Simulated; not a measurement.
Theory: DFT PBE, scalar-relativistic, plane waves, PAW. Settings: cutoff 420 eV, Γ-centred meshes spaced at most about 0.3 Å⁻¹, and about 0.25 Å⁻¹ or finer for metals (2π included), Gaussian smearing. No spin polarisation in the final relaxations.

Temperature and zero-point effects are left out. All come from trial cells, and lower structures may exist.

**Question.** Which of these relaxed structures of Nb2C3 is the lowest in energy?
1. Space group C2/m (No. 12), monoclinic, a = 5.584 Å, b = 3.247 Å, c = 6.052 Å, β = 108.4°. Nb has 7 C at 2.18–2.36 Å; around C on a site of symmetry 2/m lie 4 Nb at 2.23 Å and 2 Nb at 2.36 Å; C on a site of symmetry -1 is surrounded by 2 C at 1.62 Å, 2 Nb at 2.18 Å and 2 Nb at 2.35 Å.
2. Space group P-4m2 (No. 115), tetragonal, a = 3.095 Å, c = 5.854 Å. Nb is surrounded by 7 C at 2.19–2.31 Å; C on a site of symmetry -4m2 is surrounded by 4 Nb at 2.19 Å and 4 C at 2.52 Å; C on a site of symmetry 2mm has 5 Nb at 2.23–2.31 Å and 2 C at 2.52 Å.
3. Space group P4/mmm (No. 123), tetragonal, a = 3.269 Å, c = 6.914 Å. Nb is surrounded by 1 C at 2.02 Å, 4 C at 2.18 Å and 1 Nb at 2.88 Å; C on a site of symmetry 4/mmm is surrounded by 2 Nb at 2.02 Å; C on a site of symmetry mmm has 4 Nb at 2.18 Å and 4 C at 2.31 Å.
4. Space group P6/mmm (No. 191), hexagonal, a = 5.465 Å, c = 2.966 Å. Nb has 6 C at 2.17 Å and 2 Nb at 2.97 Å; C has 4 Nb at 2.17 Å.

**Answer.** 1. It has space group C2/m (No. 12); the next, 4, with space group P6/mmm (No. 191), lies 149 meV/atom higher. Counting C atoms around Nb (those within 1.25 times the shortest such distance or 1.15 times the sum of covalent radii), the lowest has Nb 7 and the next has Nb 6. The lowest holds C–C chains (shortest 1.62 Å); in the next the shortest C–C distance is 2.73 Å. Even the lowest lies +0.30 eV/atom against the elements.

Cells relaxed within their symmetry can be saddle points. The C2/m cell of Nb2C3 came from shaking the P4/mmm one. Some candidate types were left out of the draw beforehand, so a known form may be missing.

Time and hardware: 4 of the runs behind this (PBE cell relaxation; inputs of 5 atoms) needed 64 s to 5.9 min of wall time each, on one thread of AMD EPYC (Zen 3). Launch command: `dft run input.yaml --threads 1 --pin off --max-ram 2560MiB --backend cpu --events-out ev --progress --plain --runs-dir out`. The hosts were shared, and the program was a development build.
